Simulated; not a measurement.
# RaF2 (fluorite): zero-pressure volume and bulk modulus with PBE + D3(BJ)

What volume and stiffness does PBE + D3(BJ) give for RaF2 (fluorite)?

Program: an electronic-structure code. Level of theory: DFT PBE + D3(BJ), scalar-relativistic, plane waves, PAW. These are calculated values, not measurements.

1 further run of the same task is left out (it didn't finish).

**1. The structure to begin with**

The structure is cubic, space group Fm-3m (No. 225). The conventional cell has a = 6.368 Å, b = 6.368 Å, c = 6.368 Å, α = 90.00°, β = 90.00°, γ = 90.00°. Around Ra (site symmetry m-3m) lie 8 F at 2.76 Å. Around F (site symmetry -43m) lie 4 Ra at 2.76 Å.

Structure file:

```
Ra F
1.0
     0.00000    3.18400    3.18400
     3.18400    0.00000    3.18400
     3.18400    3.18400    0.00000
Ra F
1 2
Direct
  0.00000 0.00000 0.00000
  0.25000 0.25000 0.25000
  0.75000 0.75000 0.75000
```

At PBE, an earlier run found 1.87 GPa for this cell of 21.519 Å³/atom (6×6×6 mesh), mesh gap 6.09 eV.

**2. At the given cell**

input.yaml

```yaml
crystal:
  lattice:
    - [0.0, 3.1840005424, 3.1840005424]
    - [3.1840005424, 0.0, 3.1840005424]
    - [3.1840005424, 3.1840005424, 0.0]
  atoms:
    - { symbol: Ra, position: [0.0, 0.0, 0.0] }
    - { symbol: F, position: [0.25, 0.25, 0.25] }
    - { symbol: F, position: [0.75, 0.75, 0.75] }
basis:
  ecutwfc: 600
  ecutrho_ratio: 5
kpoints:
  mp_grid: { grid: [6, 6, 6] }
hamiltonian:
  xc: pbe
  dispersion: d3bj
scf:
  occupations: { method: gaussian, width: 0.05 }
output:
  forces: true
  stress: true
  eigenvalues: true
```

Started as:

```bash
$ dft run input.yaml --threads 4 --pin off --max-ram 6144MiB --backend cpu --events-out ev --progress --plain --runs-dir out
```

The log of the run, cut to the lines that bear on the results:

```text
Warning: RAYON_NUM_THREADS=4 ignored (pool sized by the plan → 4); use --threads N
[...]
Pseudopotentials: kind: paw
Pseudopotential: Ra, paw, valence charge 20, recommended cutoff 540 eV (normal), Ra.paw
Pseudopotential: F, paw, valence charge 7, recommended cutoff 420 eV (normal), F.paw
Functional definition: PBE
[...]
Crystal: 3 atoms, lattice volume = 64.558 Å³
Basis set: ecut = 600 eV, 2109 PW (Γ), exchange–correlation on 90×90×90 points (8 copies of the dense FFT grid, shifted against one another)
Bands: 21, of which v1, the nominal top of the filled ones, is band 17 counted from 1 (16 counted from 0)
Symmetry: 48 space group operations
Space group: Fm-3m (ITA 225), of the structure as read, at distance tolerance 4.0e-5 Å
k-points: 16 of 216
[...]
SCF iter   1: F=—  HF=-16988.787225 eV  |F-HF|=—  |Δ(HF+E_count)|=         —  Δρ=2.17e-1  dr2=2.91e1  ethr=3.10e-3  ⟨swp⟩=10.2  Hψ=2307  notcnv=0
[...]
SCF iter   9: F=-16981.107420 eV  HF=-16981.107420 eV  |F-HF|=1.34e-8  |Δ(HF+E_count)|=   1.32e-7  Δρ=4.85e-6  dr2=1.57e-8  ethr=2.94e-10  ⟨swp⟩=8.6  Hψ=1969  notcnv=0
[...]
SCF converged after 9 iterations
Free energy (F): -16981.107420 eV
[...]
E sigma→0 (E₀):  -16981.107420 eV
Fermi energy:    7.805143 eV
[...]
--- Forces (eV/Å), atoms counted from 1 ---
  atom   1  Ra    -0.00000000     0.00000000    -0.00000000
  atom   2  F     -0.00000000    -0.00000000     0.00000000
  atom   3  F      0.00000000     0.00000000     0.00000000
[...]
--- Stress (GPa, compression-positive) ---
        0.876944      -0.000000      -0.000000
       -0.000000       0.876944       0.000000
       -0.000000      -0.000000       0.876944
  P = ⅓ Tr σ = 0.8769 GPa (8.769 kbar)
--- Band table (eV; the first three rows and the last of 16) ---
  k-point 0: bands = ["-53.8232", "-53.8232", "-53.8188", "-53.8188", "-53.8188", "-20.0007", "-14.2769", "-14.2227", "-1.5561", "-1.5561", "-1.5561", "3.3369", "3.3369", "3.3369", "4.6165", "4.6165", "4.6165", "10.8508", "14.5923", "14.5923", "16.7044"]
[...]
```

Run time: 0.87 s. Hardware: 4 threads of Arm Neoverse V2, shared host; peak memory 0.48 GiB.

This gives: volume 21.519 Å³/atom, pressure 0.88 GPa, gap on the mesh 6.09 eV.

**3. Stepping to 21.645 Å³/atom**

input.yaml: that of step 2 with these lines changed.

```diff
@@ -2,5 +2,5 @@
   lattice:
-    - [0.0, 3.1840005424, 3.1840005424]
-    - [3.1840005424, 0.0, 3.1840005424]
-    - [3.1840005424, 3.1840005424, 0.0]
+    - [0.0, 3.1901933585, 3.1901933585]
+    - [3.1901933585, 0.0, 3.1901933585]
+    - [3.1901933585, 3.1901933585, 0.0]
   atoms:
```

Started as:

```bash
$ dft run input.yaml --threads 4 --pin off --max-ram 6144MiB --backend cpu --events-out ev --progress --plain --runs-dir out
```

The log of the run, cut to the lines that bear on the results:

```text
Warning: RAYON_NUM_THREADS=4 ignored (pool sized by the plan → 4); use --threads N
[...]
[... 4 set-up lines as earlier in the session ...]
[...]
Crystal: 3 atoms, lattice volume = 64.935 Å³
Basis set: ecut = 600 eV, 2109 PW (Γ), exchange–correlation on 90×90×90 points (8 copies of the dense FFT grid, shifted against one another)
Bands: 21, of which v1, the nominal top of the filled ones, is band 17 counted from 1 (16 counted from 0)
[... 2 set-up lines as earlier in the session ...]
k-points: 16 of 216
[...]
SCF iter   1: F=—  HF=-16988.810233 eV  |F-HF|=—  |Δ(HF+E_count)|=         —  Δρ=2.17e-1  dr2=2.92e1  ethr=3.10e-3  ⟨swp⟩=10.0  Hψ=2276  notcnv=0
[...]
SCF iter   9: F=-16981.109107 eV  HF=-16981.109107 eV  |F-HF|=1.40e-8  |Δ(HF+E_count)|=   1.35e-7  Δρ=4.94e-6  dr2=1.64e-8  ethr=2.94e-10  ⟨swp⟩=8.4  Hψ=1967  notcnv=0
[...]
SCF converged after 9 iterations
Free energy (F): -16981.109107 eV
[...]
E sigma→0 (E₀):  -16981.109107 eV
Fermi energy:    7.730172 eV
[...]
--- Forces (eV/Å), atoms counted from 1 ---
  atom   1  Ra    -0.00000000     0.00000000     0.00000000
  atom   2  F     -0.00000000     0.00000000     0.00000000
  atom   3  F     -0.00000000     0.00000000    -0.00000000
[...]
--- Stress (GPa, compression-positive) ---
        0.556653      -0.000000      -0.000000
       -0.000000       0.556653       0.000000
        0.000000      -0.000000       0.556653
  P = ⅓ Tr σ = 0.5567 GPa (5.567 kbar)
--- Band table (eV; the first three rows and the last of 16) ---
  k-point 0: bands = ["-53.9157", "-53.9157", "-53.9113", "-53.9113", "-53.9113", "-20.0839", "-14.3319", "-14.2749", "-1.6409", "-1.6409", "-1.6409", "3.2919", "3.2919", "3.2919", "4.5574", "4.5574", "4.5574", "10.7656", "14.5067", "14.5067", "16.5950"]
[...]
```

Run time: 0.9 s. Hardware: 4 threads of Arm Neoverse V2, shared host; peak memory 0.48 GiB.

In short: volume 21.645 Å³/atom, pressure 0.56 GPa, gap on the mesh 6.07 eV.

**4. Stepping to 21.874 Å³/atom**

input.yaml: that of step 3 with these lines changed.

```diff
@@ -2,5 +2,5 @@
   lattice:
-    - [0.0, 3.1901933585, 3.1901933585]
-    - [3.1901933585, 0.0, 3.1901933585]
-    - [3.1901933585, 3.1901933585, 0.0]
+    - [0.0, 3.2013889779, 3.2013889779]
+    - [3.2013889779, 0.0, 3.2013889779]
+    - [3.2013889779, 3.2013889779, 0.0]
   atoms:
```

Started as:

```bash
$ dft run input.yaml --threads 4 --pin off --max-ram 6144MiB --backend cpu --events-out ev --progress --plain --runs-dir out
```

The log of the run, cut to the lines that bear on the results:

```text
Warning: RAYON_NUM_THREADS=4 ignored (pool sized by the plan → 4); use --threads N
[...]
[... 4 set-up lines as earlier in the session ...]
[...]
Crystal: 3 atoms, lattice volume = 65.621 Å³
Basis set: ecut = 600 eV, 2133 PW (Γ), exchange–correlation on 90×90×90 points (8 copies of the dense FFT grid, shifted against one another)
Bands: 21, of which v1, the nominal top of the filled ones, is band 17 counted from 1 (16 counted from 0)
[... 2 set-up lines as earlier in the session ...]
k-points: 16 of 216
[...]
SCF iter   1: F=—  HF=-16988.849799 eV  |F-HF|=—  |Δ(HF+E_count)|=         —  Δρ=2.17e-1  dr2=2.96e1  ethr=3.10e-3  ⟨swp⟩=10.4  Hψ=2309  notcnv=0
[...]
SCF iter   9: F=-16981.110289 eV  HF=-16981.110289 eV  |F-HF|=1.31e-8  |Δ(HF+E_count)|=   1.32e-7  Δρ=4.76e-6  dr2=1.55e-8  ethr=2.94e-10  ⟨swp⟩=9.1  Hψ=1991  notcnv=0
[...]
SCF converged after 9 iterations
Free energy (F): -16981.110289 eV
[...]
E sigma→0 (E₀):  -16981.110289 eV
Fermi energy:    7.596400 eV
[...]
--- Forces (eV/Å), atoms counted from 1 ---
  atom   1  Ra    -0.00000000    -0.00000000    -0.00000000
  atom   2  F      0.00000000     0.00000000     0.00000000
  atom   3  F      0.00000000    -0.00000000     0.00000000
[...]
--- Stress (GPa, compression-positive) ---
        0.001100      -0.000000       0.000000
       -0.000000       0.001100       0.000000
        0.000000       0.000000       0.001100
  P = ⅓ Tr σ = 0.0011 GPa (0.011 kbar)
--- Band table (eV; the first three rows and the last of 16) ---
  k-point 0: bands = ["-54.0814", "-54.0814", "-54.0769", "-54.0769", "-54.0769", "-20.2337", "-14.4299", "-14.3681", "-1.7930", "-1.7930", "-1.7930", "3.2114", "3.2114", "3.2114", "4.4521", "4.4521", "4.4521", "10.6132", "14.3535", "14.3535", "16.3995"]
[...]
```

It took 0.94 s on 4 threads of Arm Neoverse V2, shared host; peak memory 0.48 GiB.

This gives: volume 21.874 Å³/atom, pressure 0.00 GPa, gap on the mesh 6.04 eV.

**5. Volume × 0.98 of the new zero**

input.yaml: that of step 4 with these lines changed.

```diff
@@ -2,5 +2,5 @@
   lattice:
-    - [0.0, 3.2013889779, 3.2013889779]
-    - [3.2013889779, 0.0, 3.2013889779]
-    - [3.2013889779, 3.2013889779, 0.0]
+    - [0.0, 3.1799024984, 3.1799024984]
+    - [3.1799024984, 0.0, 3.1799024984]
+    - [3.1799024984, 3.1799024984, 0.0]
   atoms:
```

Started as:

```bash
$ dft run input.yaml --threads 4 --pin off --max-ram 6144MiB --backend cpu --events-out ev --progress --plain --runs-dir out
```

The log of the run, cut to the lines that bear on the results:

```text
Warning: RAYON_NUM_THREADS=4 ignored (pool sized by the plan → 4); use --threads N
[...]
[... 4 set-up lines as earlier in the session ...]
[...]
Crystal: 3 atoms, lattice volume = 64.309 Å³
Basis set: ecut = 600 eV, 2109 PW (Γ), exchange–correlation on 90×90×90 points (8 copies of the dense FFT grid, shifted against one another)
Bands: 21, of which v1, the nominal top of the filled ones, is band 17 counted from 1 (16 counted from 0)
[... 2 set-up lines as earlier in the session ...]
k-points: 16 of 216
[...]
SCF iter   1: F=—  HF=-16988.771439 eV  |F-HF|=—  |Δ(HF+E_count)|=         —  Δρ=2.17e-1  dr2=2.90e1  ethr=3.10e-3  ⟨swp⟩=10.0  Hψ=2269  notcnv=0
[...]
SCF iter   9: F=-16981.105889 eV  HF=-16981.105889 eV  |F-HF|=1.31e-8  |Δ(HF+E_count)|=   1.28e-7  Δρ=4.80e-6  dr2=1.53e-8  ethr=2.94e-10  ⟨swp⟩=8.4  Hψ=1944  notcnv=0
[...]
SCF converged after 9 iterations
Free energy (F): -16981.105889 eV
[...]
E sigma→0 (E₀):  -16981.105889 eV
Fermi energy:    7.855144 eV
[...]
--- Forces (eV/Å), atoms counted from 1 ---
  atom   1  Ra    -0.00000000     0.00000000     0.00000000
  atom   2  F     -0.00000000    -0.00000000    -0.00000000
  atom   3  F      0.00000000    -0.00000000     0.00000000
[...]
--- Stress (GPa, compression-positive) ---
        1.094152       0.000000      -0.000000
        0.000000       1.094152       0.000000
        0.000000      -0.000000       1.094152
  P = ⅓ Tr σ = 1.0942 GPa (10.942 kbar)
--- Band table (eV; the first three rows and the last of 16) ---
  k-point 0: bands = ["-53.7617", "-53.7617", "-53.7573", "-53.7573", "-53.7573", "-19.9453", "-14.2401", "-14.1879", "-1.4997", "-1.4997", "-1.4997", "3.3670", "3.3670", "3.3670", "4.6559", "4.6559", "4.6559", "10.9075", "14.6492", "14.6492", "16.7772"]
[...]
```

Run time: 0.88 s. Hardware: 4 threads of Arm Neoverse V2, shared host; peak memory 0.47 GiB.

This gives: volume 21.436 Å³/atom, pressure 1.09 GPa, gap on the mesh 6.11 eV.

**6. Volume × 1.02 of the new zero**

input.yaml: that of step 5 with these lines changed.

```diff
@@ -2,5 +2,5 @@
   lattice:
-    - [0.0, 3.1799024984, 3.1799024984]
-    - [3.1799024984, 0.0, 3.1799024984]
-    - [3.1799024984, 3.1799024984, 0.0]
+    - [0.0, 3.2225908473, 3.2225908473]
+    - [3.2225908473, 0.0, 3.2225908473]
+    - [3.2225908473, 3.2225908473, 0.0]
   atoms:
```

Started as:

```bash
$ dft run input.yaml --threads 4 --pin off --max-ram 6144MiB --backend cpu --events-out ev --progress --plain --runs-dir out
```

The log of the run, cut to the lines that bear on the results:

```text
Warning: RAYON_NUM_THREADS=4 ignored (pool sized by the plan → 4); use --threads N
[...]
[... 4 set-up lines as earlier in the session ...]
[...]
Crystal: 3 atoms, lattice volume = 66.934 Å³
Basis set: ecut = 600 eV, 2229 PW (Γ), exchange–correlation on 90×90×90 points (8 copies of the dense FFT grid, shifted against one another)
Bands: 21, of which v1, the nominal top of the filled ones, is band 17 counted from 1 (16 counted from 0)
[... 1 set-up line as earlier in the session ...]
Space group: Fm-3m (ITA 225), of the structure as read, at distance tolerance 4.1e-5 Å
k-points: 16 of 216
[...]
SCF iter   1: F=—  HF=-16988.917179 eV  |F-HF|=—  |Δ(HF+E_count)|=         —  Δρ=2.17e-1  dr2=3.02e1  ethr=3.10e-3  ⟨swp⟩=10.5  Hψ=2314  notcnv=0
[...]
SCF iter   9: F=-16981.106239 eV  HF=-16981.106239 eV  |F-HF|=1.08e-8  |Δ(HF+E_count)|=   1.20e-7  Δρ=4.09e-6  dr2=1.32e-8  ethr=2.94e-10  ⟨swp⟩=9.0  Hψ=2000  notcnv=0
[...]
SCF converged after 9 iterations
Free energy (F): -16981.106239 eV
[...]
E sigma→0 (E₀):  -16981.106239 eV
Fermi energy:    7.349173 eV
[...]
--- Forces (eV/Å), atoms counted from 1 ---
  atom   1  Ra    -0.00000000     0.00000000     0.00000000
  atom   2  F     -0.00000000     0.00000000     0.00000000
  atom   3  F     -0.00000000     0.00000000    -0.00000000
[...]
--- Stress (GPa, compression-positive) ---
       -0.972343      -0.000000      -0.000000
       -0.000000      -0.972343      -0.000000
        0.000000      -0.000000      -0.972343
  P = ⅓ Tr σ = -0.9723 GPa (-9.723 kbar)
--- Band table (eV; the first three rows and the last of 16) ---
  k-point 0: bands = ["-54.3899", "-54.3899", "-54.3852", "-54.3852", "-54.3852", "-20.5141", "-14.6101", "-14.5409", "-2.0769", "-2.0769", "-2.0769", "3.0621", "3.0621", "3.0621", "4.2574", "4.2574", "4.2574", "10.3306", "14.0681", "14.0681", "16.0364"]
[...]
```

Run time: 0.93 s. Hardware: 4 threads of Arm Neoverse V2, shared host; peak memory 0.48 GiB.

Result: volume 22.311 Å³/atom, pressure -0.97 GPa, mesh gap 5.96 eV.

**7. Volume × 0.96 of the new zero**

input.yaml: that of step 6 with these lines changed.

```diff
@@ -2,5 +2,5 @@
   lattice:
-    - [0.0, 3.2225908473, 3.2225908473]
-    - [3.2225908473, 0.0, 3.2225908473]
-    - [3.2225908473, 3.2225908473, 0.0]
+    - [0.0, 3.1581216608, 3.1581216608]
+    - [3.1581216608, 0.0, 3.1581216608]
+    - [3.1581216608, 3.1581216608, 0.0]
   atoms:
```

Started as:

```bash
$ dft run input.yaml --threads 4 --pin off --max-ram 6144MiB --backend cpu --events-out ev --progress --plain --runs-dir out
```

The log of the run, cut to the lines that bear on the results:

```text
Warning: RAYON_NUM_THREADS=4 ignored (pool sized by the plan → 4); use --threads N
[...]
[... 4 set-up lines as earlier in the session ...]
[...]
Crystal: 3 atoms, lattice volume = 62.997 Å³
Basis set: ecut = 600 eV, 2085 PW (Γ), exchange–correlation on 80×80×80 points (8 copies of the dense FFT grid, shifted against one another)
Bands: 21, of which v1, the nominal top of the filled ones, is band 17 counted from 1 (16 counted from 0)
[... 2 set-up lines as earlier in the session ...]
k-points: 16 of 216
[...]
SCF iter   1: F=—  HF=-16988.680760 eV  |F-HF|=—  |Δ(HF+E_count)|=         —  Δρ=2.17e-1  dr2=2.83e1  ethr=3.10e-3  ⟨swp⟩=10.2  Hψ=2268  notcnv=0
[...]
SCF iter   9: F=-16981.091992 eV  HF=-16981.091992 eV  |F-HF|=1.28e-8  |Δ(HF+E_count)|=   1.31e-7  Δρ=4.82e-6  dr2=1.49e-8  ethr=2.94e-10  ⟨swp⟩=8.4  Hψ=1938  notcnv=0
[...]
SCF converged after 9 iterations
Free energy (F): -16981.091992 eV
[...]
E sigma→0 (E₀):  -16981.091992 eV
Fermi energy:    8.126164 eV
[...]
--- Forces (eV/Å), atoms counted from 1 ---
  atom   1  Ra    -0.00000000     0.00000000    -0.00000000
  atom   2  F      0.00000000     0.00000000     0.00000000
  atom   3  F     -0.00000000    -0.00000000    -0.00000000
[...]
--- Stress (GPa, compression-positive) ---
        2.321642       0.000000      -0.000000
       -0.000000       2.321642      -0.000000
        0.000000       0.000000       2.321642
  P = ⅓ Tr σ = 2.3216 GPa (23.216 kbar)
--- Band table (eV; the first three rows and the last of 16) ---
  k-point 0: bands = ["-53.4300", "-53.4300", "-53.4259", "-53.4259", "-53.4259", "-19.6489", "-14.0401", "-13.9999", "-1.1966", "-1.1966", "-1.1966", "3.5292", "3.5292", "3.5292", "4.8693", "4.8693", "4.8693", "11.2142", "14.9559", "14.9559", "17.1704"]
[...]
```

Run time: 0.86 s. Hardware: 4 threads of Arm Neoverse V2, shared host; peak memory 0.45 GiB.

This gives: volume 20.999 Å³/atom, pressure 2.32 GPa, mesh gap 6.18 eV.

**8. Volume × 1.04 of the new zero**

input.yaml: that of step 7 with these lines changed.

```diff
@@ -2,5 +2,5 @@
   lattice:
-    - [0.0, 3.1581216608, 3.1581216608]
-    - [3.1581216608, 0.0, 3.1581216608]
-    - [3.1581216608, 3.1581216608, 0.0]
+    - [0.0, 3.2435173482, 3.2435173482]
+    - [3.2435173482, 0.0, 3.2435173482]
+    - [3.2435173482, 3.2435173482, 0.0]
   atoms:
```

Started as:

```bash
$ dft run input.yaml --threads 4 --pin off --max-ram 6144MiB --backend cpu --events-out ev --progress --plain --runs-dir out
```

The log of the run, cut to the lines that bear on the results:

```text
Warning: RAYON_NUM_THREADS=4 ignored (pool sized by the plan → 4); use --threads N
[...]
[... 4 set-up lines as earlier in the session ...]
[...]
Crystal: 3 atoms, lattice volume = 68.246 Å³
Basis set: ecut = 600 eV, 2229 PW (Γ), exchange–correlation on 90×90×90 points (8 copies of the dense FFT grid, shifted against one another)
Bands: 21, of which v1, the nominal top of the filled ones, is band 17 counted from 1 (16 counted from 0)
[... 2 set-up lines as earlier in the session ...]
k-points: 16 of 216
[...]
SCF iter   1: F=—  HF=-16988.974372 eV  |F-HF|=—  |Δ(HF+E_count)|=         —  Δρ=2.17e-1  dr2=3.08e1  ethr=3.10e-3  ⟨swp⟩=10.1  Hψ=2276  notcnv=0
[...]
SCF iter   9: F=-16981.094652 eV  HF=-16981.094652 eV  |F-HF|=1.48e-8  |Δ(HF+E_count)|=   1.13e-7  Δρ=4.75e-6  dr2=1.80e-8  ethr=2.94e-10  ⟨swp⟩=8.9  Hψ=1953  notcnv=0
[...]
SCF converged after 9 iterations
Free energy (F): -16981.094652 eV
[...]
E sigma→0 (E₀):  -16981.094652 eV
Fermi energy:    7.112851 eV
[...]
--- Forces (eV/Å), atoms counted from 1 ---
  atom   1  Ra    -0.00000000     0.00000000    -0.00000000
  atom   2  F     -0.00000000     0.00000000    -0.00000000
  atom   3  F     -0.00000000     0.00000000     0.00000000
[...]
--- Stress (GPa, compression-positive) ---
       -1.839363       0.000000      -0.000000
        0.000000      -1.839363       0.000000
       -0.000000      -0.000000      -1.839363
  P = ⅓ Tr σ = -1.8394 GPa (-18.394 kbar)
--- Band table (eV; the first three rows and the last of 16) ---
  k-point 0: bands = ["-54.6877", "-54.6877", "-54.6829", "-54.6829", "-54.6829", "-20.7867", "-14.7817", "-14.7067", "-2.3519", "-2.3519", "-2.3519", "2.9187", "2.9187", "2.9187", "4.0712", "4.0712", "4.0712", "10.0589", "13.7926", "13.7926", "15.6872"]
[...]
```

Wall time 0.91 s (4 threads of Arm Neoverse V2, shared host); peak memory 0.49 GiB.

Read off: volume 22.749 Å³/atom, pressure -1.84 GPa, mesh gap 5.89 eV.

**9. Energy and pressure against volume**

Energies have the smearing extrapolated to zero and count from the lowest point.

```tsv
volume (Å³/atom)	energy (meV/atom)	pressure (GPa)
20.999	6.10	2.32
21.436	1.47	1.09
21.874	0.00	0.00
22.311	1.35	-0.97
22.749	5.21	-1.84
```

volume (Å³/atom), energy (meV/atom) and a bar:
```
    21.00        6.1 ##############################
    21.44        1.5 #######
    21.87        0.0 
    22.31        1.3 #######
    22.75        5.2 ##########################
```

**10. What came out**

| quantity | value |
| --- | --- |
| V0 | 21.874 Å³/atom |
| B0 | 52 GPa |
| gap on the mesh | 6.04 eV |
| dispersion energy | -129 meV/atom |
| time in all | 6.3 s |

**Reading.** PBE + D3(BJ) puts the minimum at 21.87 Å³/atom, +1.7 % from the cell given, which stood at 1.9 GPa under PBE, with a bulk modulus of 52 GPa. Spin–orbit coupling is left out, though the cell holds Ra; in elements this heavy it can shift levels and gaps by tenths of an eV.
